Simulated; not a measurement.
Method: DFT PBE, scalar-relativistic, plane waves, PAW. Settings: cutoff 420 eV, Γ-centred meshes spaced at most about 0.3 Å⁻¹, and about 0.25 Å⁻¹ or finer for metals (2π included), Gaussian smearing. No spin polarisation.

All energies are static (0 K, no zero-point motion).

Task: Order these relaxed structures of ZrNb₂N₄ by energy, lowest first, with the energy over the lowest of them.
A.

```cif
data_structure
_symmetry_space_group_name_H-M 'P2/m'
_symmetry_Int_Tables_number 10
_cell_length_a 5.2632
_cell_length_b 3.1318
_cell_length_c 5.4984
_cell_angle_alpha 90.000
_cell_angle_beta 107.731
_cell_angle_gamma 90.000
_cell_volume 86.33
loop_
_atom_site_label
_atom_site_type_symbol
_atom_site_symmetry_multiplicity
_atom_site_Wyckoff_symbol
_atom_site_fract_x
_atom_site_fract_y
_atom_site_fract_z
_atom_site_occupancy
Zr1 Zr 1 f 0.00000 0.50000 0.50000 1
Nb1 Nb 1 a 0.00000 0.00000 0.00000 1
Nb2 Nb 1 e 0.50000 0.50000 0.00000 1
N1 N 2 n 0.77053 0.50000 0.78154 1
N2 N 2 m 0.25197 0.00000 0.75657 1
```

B.

```cif
data_structure
_symmetry_space_group_name_H-M 'Pmm2'
_symmetry_Int_Tables_number 25
_cell_length_a 3.6603
_cell_length_b 4.2884
_cell_length_c 6.3590
_cell_angle_alpha 90.000
_cell_angle_beta 90.000
_cell_angle_gamma 90.000
_cell_volume 99.82
loop_
_atom_site_label
_atom_site_type_symbol
_atom_site_symmetry_multiplicity
_atom_site_Wyckoff_symbol
_atom_site_fract_x
_atom_site_fract_y
_atom_site_fract_z
_atom_site_occupancy
Zr1 Zr 1 a 0.00000 0.00000 0.63375 1
Nb1 Nb 1 c 0.50000 0.00000 0.17312 1
Nb2 Nb 1 d 0.50000 0.50000 0.84740 1
N1 N 1 b 0.00000 0.50000 0.70993 1
N2 N 1 d 0.50000 0.50000 0.15151 1
N3 N 1 c 0.50000 0.00000 0.84149 1
N4 N 1 a 0.00000 0.00000 0.30944 1
```

Result: A (0 meV/atom), B (113 meV/atom). Forms: A P2/m; B Pmm2. Counting N atoms around Nb and Zr (those within 1.25 times the shortest such distance or 1.15 times the sum of covalent radii, 1.27 where that leaves under three): A has Zr 6, Nb 6; B has Zr 5, Nb 5. Both come from invented guesses.

Cells relaxed within their symmetry can be saddle points. Some structure types and database cells were kept out of the candidates from the start, so a known form may be missing.
